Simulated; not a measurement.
Input and command of a calculation (plane waves; scalar-relativistic PAW potentials unless the input names others):

```yaml
crystal:
  lattice:
    - [4.2669712542, 0.0, 0.0]
    - [-2.1334856271, 3.6953055034, 0.0]
    - [0.0, 0.0, 4.6189689004]
  atoms:
    - { symbol: V, position: [0.0, 0.0, 0.5] }
    - { symbol: V, position: [0.3333333333, 0.6666666667, 0.0] }
    - { symbol: V, position: [0.6666666667, 0.3333333333, 0.0] }
    - { symbol: As, position: [0.0, 0.0, 0.0] }
basis:
  ecutwfc: "50 eV"
kpoints:
  mp_grid: { grid: [12, 12, 10] }
hamiltonian:
  xc: pbe
scf:
  occupations: { method: gaussian, width: 0.1 }
  max_iter: 60
output:
  forces: true
  eigenvalues: true
  stress: true
```

```bash
dft run input.yaml --threads 1 --pin off --max-ram 2560MiB --backend cpu --events-out ev --progress --plain --runs-dir out
```

Abridged log:
```
Pseudopotentials: kind: paw
Pseudopotential: V, paw, valence charge 13, recommended cutoff 420 eV (normal)
Pseudopotential: As, paw, valence charge 15, recommended cutoff 420 eV (normal)
Functional definition: PBE
Crystal: 4 atoms, lattice volume = 72.831 Å³
Basis set: ecut = 50 eV, 59 PW (Γ), exchange–correlation on 20×20×24 points (8 copies of the dense FFT grid, shifted against one another)
Bands: 33, of which v1, the nominal top of the filled ones, is band 27 counted from 1 (26 counted from 0)
Symmetry: 24 space group operations
Space group: P6/mmm (ITA 191), of the structure as read, at distance tolerance 4.2e-5 Å
k-points: 114 of 1440
Initial density: superposition of atomic densities (neutral atoms: chi_scale 0, normalization atom), corrected by the library's trained network
Initial wavefunctions: pseudopotential atomic-orbital guess
Functional: x = pbe(κ = 0.804, μ = 0.21951497), c = pbe(β = 0.06672455)
SCF iter   1: F=—  HF=-12512.440572 eV  |F-HF|=—  |Δ(HF+E_count)|=         —  Δρ=1.60e0  dr2=1.44e3  ethr=1.77e-3  ⟨swp⟩=1.0  Hψ=6707  notcnv=0
SCF iter   2: F=—  HF=-11234.807390 eV  |F-HF|=—  |Δ(HF+E_count)|=    1.28e3  Δρ=1.30e-1  dr2=1.76e1  ethr=1.77e-3  ⟨swp⟩=5.5  Hψ=17904  notcnv=0  defer=133
SCF iter   3: F=—  HF=-11228.598182 eV  |F-HF|=—  |Δ(HF+E_count)|=    6.21e0  Δρ=7.27e-2  dr2=6.89e0  ethr=1.77e-3  ⟨swp⟩=2.9  Hψ=6583  notcnv=0  defer=113
SCF iter   4: F=—  HF=-11224.560786 eV  |F-HF|=—  |Δ(HF+E_count)|=    4.04e0  Δρ=1.85e-2  dr2=5.63e-1  ethr=1.77e-3  ⟨swp⟩=3.2  Hψ=7673  notcnv=0  defer=111
SCF iter   5: F=—  HF=-11224.262771 eV  |F-HF|=—  |Δ(HF+E_count)|=   2.98e-1  Δρ=5.93e-3  dr2=4.18e-2  ethr=1.04e-3  ⟨swp⟩=2.6  Hψ=5422  notcnv=0  defer=107
SCF iter   6: F=—  HF=-11224.241750 eV  |F-HF|=—  |Δ(HF+E_count)|=   2.10e-2  Δρ=1.81e-3  dr2=2.82e-3  ethr=7.74e-5  ⟨swp⟩=2.1  Hψ=4358  notcnv=0  defer=105
SCF iter   7: F=—  HF=-11224.240454 eV  |F-HF|=—  |Δ(HF+E_count)|=   1.30e-3  Δρ=1.74e-4  dr2=2.52e-5  ethr=5.23e-6  ⟨swp⟩=2.0  Hψ=4289  notcnv=0  defer=105
SCF iter   8: F=—  HF=-11224.227859 eV  |F-HF|=—  |Δ(HF+E_count)|=   1.26e-2  Δρ=1.44e-4  dr2=2.37e-5  ethr=4.67e-8  ⟨swp⟩=3.0  Hψ=7304  notcnv=0  defer=105
SCF iter   9: F=—  HF=-11224.227855 eV  |F-HF|=—  |Δ(HF+E_count)|=   4.52e-6  Δρ=7.29e-5  dr2=6.84e-6  ethr=4.40e-8  ⟨swp⟩=1.1  Hψ=3682  notcnv=0  defer=105
SCF iter  10: F=—  HF=-11224.227853 eV  |F-HF|=—  |Δ(HF+E_count)|=   1.66e-6  Δρ=2.72e-5  dr2=1.05e-6  ethr=1.27e-8  ⟨swp⟩=1.6  Hψ=3866  notcnv=0  defer=104
SCF iter  11: F=-11224.227853 eV  HF=-11224.227853 eV  |F-HF|=2.37e-8  |Δ(HF+E_count)|=   3.00e-7  Δρ=4.57e-6  dr2=3.07e-8  ethr=1.85e-10  ⟨swp⟩=9.6  Hψ=16946  notcnv=0
SCF 1 converged in 11 iterations: F = -11224.227853 eV  dr2 = 3.07e-8
SCF converged after 11 iterations
Free energy (F): -11224.227853 eV
Harris-Foulkes:  -11224.227853 eV  (|F-HF|=2.37e-8)
Internal energy: -11224.210009 eV  (E = F + TS)
E sigma→0 (E₀):  -11224.218931 eV
Entropy (-TS):   -0.017844 eV (-4.461 meV/atom)
Fermi energy:    23.055701 eV
--- Forces (eV/Å), atoms counted from 1 ---
  atom   1  V      0.00000000     0.00000000     0.00000000
  atom   2  V      0.00000000     0.00000000     0.00000000
  atom   3  V      0.00000000     0.00000000     0.00000000
  atom   4  As     0.00000000     0.00000000     0.00000000
--- Stress (GPa, compression-positive) ---
    -5314.531975       0.000000       0.000000
        0.000000   -5314.531975       0.000000
        0.000000       0.000000   -5195.229661
  P = ⅓ Tr σ = -5274.7645 GPa (-52747.645 kbar)
```

Question: What is wrong with this input?

Answer: The fault is a cutoff far too low (basis.ecutwfc: 420 → "50 eV", the first being the value of the sound run). Setting it back cures it. The log, from which this was withheld above, says: «Warning: basis.ecutwfc = 50 eV is below the records' recommended 420 eV, and the density's cutoff is lower with it unless basis.ecutrho_ratio is high enough to keep the records' density cutoff: compare with a run at a higher cutoff» The run converged all the same, with an energy at zero smearing 591.6 eV/atom above the reference's, pressure -5274.76 GPa, largest force 0.000 eV/Å, no gap on the mesh, so convergence alone doesn't show that an input is right. A reference run on usual settings, whose relaxation ended at this geometry, converged, and the end of its own relaxation has pressure 0.03 GPa, largest force 0.000 eV/Å, no gap on the mesh.

Time: 1.1 s on 1 thread of AMD EPYC 9B45 (Zen 5) (shared host), peak memory 0.34 GiB.